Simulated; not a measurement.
The calculation used DFT PBE, scalar-relativistic, plane waves, PAW. All cells share a 420 eV cutoff and Γ-centred k meshes spaced at most about 0.3 Å⁻¹ (about 0.25 or finer for metals, 2π included). No spin polarisation.

All energies are static (0 K, no zero-point motion).

**Question.** Which of these relaxed structures of ScH₅ is the lowest in energy?
1.

```cif
data_structure
_symmetry_space_group_name_H-M 'R32:H'
_symmetry_Int_Tables_number 155
_cell_length_a 3.6593
_cell_length_b 3.6593
_cell_length_c 9.4406
_cell_angle_alpha 90.000
_cell_angle_beta 90.000
_cell_angle_gamma 120.000
_cell_volume 109.48
loop_
_atom_site_label
_atom_site_type_symbol
_atom_site_symmetry_multiplicity
_atom_site_Wyckoff_symbol
_atom_site_fract_x
_atom_site_fract_y
_atom_site_fract_z
_atom_site_occupancy
Sc1 Sc 3 b 0.66667 0.33333 0.83333 1
H1 H 9 d 0.30349 0.30349 0.00000 1
H2 H 6 c 0.33333 0.66667 0.76576 1
```

2.

```cif
data_structure
_symmetry_space_group_name_H-M 'P6/mmm'
_symmetry_Int_Tables_number 191
_cell_length_a 3.3503
_cell_length_b 3.3503
_cell_length_c 3.8733
_cell_angle_alpha 90.000
_cell_angle_beta 90.000
_cell_angle_gamma 120.000
_cell_volume 37.65
loop_
_atom_site_label
_atom_site_type_symbol
_atom_site_symmetry_multiplicity
_atom_site_Wyckoff_symbol
_atom_site_fract_x
_atom_site_fract_y
_atom_site_fract_z
_atom_site_occupancy
Sc1 Sc 1 a 0.00000 0.00000 0.00000 1
H1 H 3 g 0.50000 0.00000 0.50000 1
H2 H 2 c 0.33333 0.66667 0.00000 1
```

3.

```cif
data_structure
_symmetry_space_group_name_H-M 'F-43m'
_symmetry_Int_Tables_number 216
_cell_length_a 5.1083
_cell_length_b 5.1083
_cell_length_c 5.1083
_cell_angle_alpha 90.000
_cell_angle_beta 90.000
_cell_angle_gamma 90.000
_cell_volume 133.30
loop_
_atom_site_label
_atom_site_type_symbol
_atom_site_symmetry_multiplicity
_atom_site_Wyckoff_symbol
_atom_site_fract_x
_atom_site_fract_y
_atom_site_fract_z
_atom_site_occupancy
Sc1 Sc 4 a 0.00000 0.00000 0.00000 1
H1 H 4 d 0.25000 0.25000 0.75000 1
H2 H 16 e 0.12239 0.37761 0.12239 1
```

**Answer.** 1. The next of these, cell 3, lies 129 meV/atom higher. Forms: cell 1 R32; cell 3 F-43m; cell 2 P6/mmm. Counting H atoms around Sc (those within 1.25 times the shortest such distance or 1.15 times the sum of covalent radii, 1.27 where that leaves under three): cell 1 has Sc 12; cell 3 has Sc 16; cell 2 has Sc 6. All come from invented guesses. The lowest form computed isn't among them: it has space group P6/mmm (No. 191), 6.6 Å³/atom and lies 98 meV/atom below the best shown. Even the lowest of the cells shown lies +0.16 eV/atom against the elements.

With hydrogen, zero-point motion can shift such differences by 10 meV/atom or more. Cells relaxed within their symmetry can be saddle points. Some types were kept out of the candidates beforehand, so the set may lack a known form.
